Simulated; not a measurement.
# From the elastic tensor of MgTi₂N₂ to moduli and sound speeds

Level of theory: DFT PBE, scalar-relativistic, plane waves, PAW. Cutoff 420 eV, 14×14×14 k-points (Γ-centred), Gaussian smearing of 0.10 eV. No spin polarisation.

Space group I4/mmm (No. 139), tetragonal, a = 2.993 Å, c = 13.073 Å. Mg is surrounded by 2 N at 2.18 Å, 4 Mg at 2.99 Å and 8 Ti at 3.12 Å; Ti is surrounded by 5 N at 2.07–2.12 Å, 8 Ti at 2.89–2.99 Å and 4 Mg at 3.12 Å; around N lie 5 Ti at 2.07–2.12 Å and 1 Mg at 2.18 Å.

The cell was found from a structure generator's guess, not taken from experiment. In a metal, frequencies and elastic constants depend on the k mesh and the smearing, soft modes and shear constants most.

Relaxed-ion constants (GPa, on the Cartesian axes of the calculation):
```
388.0 108.1  68.8   0.0   0.0   0.0
108.1 388.0  68.8   0.0   0.0   0.0
 68.8  68.8 231.5   0.0   0.0   0.0
  0.0   0.0   0.0  77.7   0.0   0.0
  0.0   0.0   0.0   0.0  77.7   0.0
  0.0   0.0   0.0   0.0   0.0 139.2
```

Density 4.198 g/cm³; 5 atoms in 58.56 Å³.

```json
{
 "Bulk modulus, Voigt / Reuss / Hill": "166.5 / 154.1 / 160.3 GPa",
 "Shear modulus, Voigt / Reuss / Hill": "109.7 / 100.9 / 105.3 GPa",
 "Young's modulus": "259 GPa",
 "Poisson ratio": "0.231",
 "Pugh ratio B/G": "1.52 (under 1.75, the rule of thumb for brittle)",
 "Universal anisotropy index": "0.52",
 "Longitudinal and transverse sound speeds": "8464 and 5009 m/s",
 "Debye temperature from the mean sound speed": "727 K"
}
```

The PBE elastic-constant run behind this (5 atoms in its input) took 15 min of wall time on one thread of Intel Xeon 6975P-C (Granite Rapids), with a peak memory of 1.3 GiB. Command: `dft run input.yaml --threads 1 --pin off --max-ram 2560MiB --backend cpu --events-out ev --progress --plain --runs-dir out`. The host was shared, and the program was a development build.
